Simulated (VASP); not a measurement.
# Ru: density of states with PBE

Crystal: Ru.

```xyz
2
Lattice="0.0000 2.7270 2.7270 2.7270 0.0000 2.7270 2.7270 2.7270 0.0000" Properties=species:S:1:pos:R:3 pbc="T T T"
Ru    0.0000    0.0000    0.0000
Ru    1.3635    1.3635    1.3635
```

This isn't the form of Ru at room conditions, which is hcp.

```yaml
Program: VASP 6.6.1
Task: density of states
Functional: PBE
Potentials_or_basis: VASP PAW PBE potentials, release 64 (Ru_pv)
Cutoff: 520 eV
k_mesh: 10 × 10 × 10
Occupations: fermi-dirac, width 0.03 eV
Spin: no spin polarisation
Dipole_correction: no
k_mesh_for_the_DOS: 15 × 15 × 15
Occupations_for_the_DOS: tetrahedron
Further_INCAR_settings: ALGO = Normal; EDIFF = 1e-06
```

The valence electrons inside the program's atomic spheres are Ru 12.75.

Levels at points of the mesh, in eV from the Fermi level:
```tsv
k point	band 11	band 12	band 13	band 14	band 15	band 16	band 17	band 18
(0.00, 0.00, 0.00)	-3.16	-3.16	-0.44	-0.44	-0.44	1.87	1.87	10.94
```

States per cell in windows of 1 eV (zero at the Fermi level; states under -8 eV left out):
```tsv
from (eV)	total	Ru1_d	Ru2_d	Ru1_s	Ru2_s	Ru1_p	Ru2_p
-8.0	0.00	0.00	0.00	0.00	0.00	0.00	0.00
-7.0	0.00	0.00	0.00	0.00	0.00	0.00	0.00
-6.0	0.04	0.00	0.00	0.01	0.01	0.00	0.00
-5.0	3.21	1.20	1.20	0.07	0.07	0.01	0.01
-4.0	3.86	1.59	1.59	0.07	0.07	0.03	0.03
-3.0	4.21	1.56	1.56	0.22	0.22	0.06	0.06
-2.0	2.63	0.95	0.95	0.07	0.07	0.08	0.08
-1.0	2.28	0.86	0.86	0.01	0.01	0.07	0.07
0.0	1.42	0.51	0.51	0.01	0.01	0.04	0.04
1.0	3.01	1.23	1.23	0.02	0.02	0.06	0.06
2.0	1.48	0.60	0.60	0.02	0.02	0.02	0.02
3.0	0.86	0.18	0.18	0.06	0.06	0.05	0.05
4.0	0.39	0.07	0.07	0.03	0.03	0.03	0.03
5.0	0.28	0.04	0.04	0.02	0.02	0.03	0.03
6.0	0.19	0.03	0.03	0.01	0.01	0.02	0.02
7.0	0.13	0.02	0.02	0.01	0.01	0.01	0.01
```

It took 49 s on 1 thread of Intel(R) Xeon(R) Platinum 8488C (Sapphire Rapids), with other jobs on the host, peak memory 0.21 GiB.
